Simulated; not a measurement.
**Notes on RhO2**

```
Rh O
1.0
     4.67051    0.00000    0.00000
     0.00000    4.67051    0.00000
     0.00000    0.00000    3.07017
Rh O
2 4
Direct
  0.00000 0.00000 0.00000
  0.50000 0.50000 0.50000
  0.30400 0.30400 0.00000
  0.69600 0.69600 0.00000
  0.80400 0.19600 0.50000
  0.19600 0.80400 0.50000
```

Single point with r2SCAN, with U_eff = 1.88 eV on Rh d (all-electron-ortho-atomic projectors), collinear spin. Cutoff 500 eV, PAW datasets, 5×5×8 Γ-centred k mesh, fermi-dirac filling (width 0.1 eV).

Magnetic state (reached from a saved solution, and it need not be the lowest): Rh1 up, Rh2 up.

Problem. Describe some of the short contacts.

Solution. Rh–O at 2.01 Å: least valence density 0.76 e/Å³ and ELF 0.16 there. These are pseudo-fields; inside the PAW spheres they differ from the all-electron ones.

Problem. Where is the largest force?

Solution. The largest is on O4 (and as large on other atoms): 0.06 eV/Å, components (-0.04, -0.04, 0.00). It makes 180° with the line to a nearest neighbour, Rh1 at 2.01 Å, pointing away from it.

Problem. Give the spin moments.

Solution. Rh1 +0.45, Rh2 +0.45 μB of spin moment in Bader basins; net size 1.90 μB a cell.

Problem. Give the Bader charges.

Solution. Bader charges in e: Rh +1.66, O -0.83. In the mean Rh gives up most and O takes most.

Problem. What happens at the Fermi level?

Solution. It is a metal, with about 1.2 states/eV a cell as the mean within 0.25 eV of the Fermi level, mostly O p (58 %) and Rh d (40 %).

Origin: a known structure type with other elements, at an estimated volume, so it need not be a known compound. Caveats: atoms or cell far from equilibrium.

Time and hardware: the run behind this (6 atoms in its input) took 97 s of wall time on one thread (processor not recorded). The program was a development build.
